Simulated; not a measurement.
Theory: DFT PBE, scalar-relativistic, plane waves, PAW. Settings: cutoff 420 eV, Γ-centred meshes spaced at most about 0.3 Å⁻¹ (2π included), Gaussian smearing. No spin polarisation.

Temperature and zero-point effects are left out.

Question: Order these relaxed structures of ZnCd2S3 by energy, lowest first, with the energy over the lowest of them.
A. Space group P6_3mc (No. 186), hexagonal, a = 4.068 Å, c = 20.103 Å. Zn has 4 S at 2.35–2.45 Å; Cd on its first site is surrounded by 4 S at 2.53–2.55 Å; Cd on its second site has 4 S at 2.54–2.56 Å; around S on its first site lie 4 Cd at 2.54–2.55 Å; 2 more sites not described.
B. Space group I-4m2 (No. 119), tetragonal, a = 4.055 Å, c = 17.464 Å. Zn has 4 S at 2.39 Å; Cd is surrounded by 4 S at 2.55 Å; around S on a site of symmetry -4m2 lie 4 Cd at 2.55 Å; S on a site of symmetry 2mm is surrounded by 2 Zn at 2.39 Å and 2 Cd at 2.55 Å.

Answer: B (0 meV/atom), A (12 meV/atom). Counting S atoms around Cd and Zn (those within 1.25 times the shortest such distance or 1.15 times the sum of covalent radii): B has Zn 4, Cd 4; A has Zn 4, Cd 4. Both come from invented guesses. The lowest form computed isn't among them: it has Zn and Cd ordered on wurtzite sites, space group Cmc2_1 (No. 36), 23.9 Å³/atom and lies 11 meV/atom below the best shown.

Cells relaxed within their symmetry can be saddle points. Some structure types and database cells were kept out of the candidates from the start, so a known form may be missing.
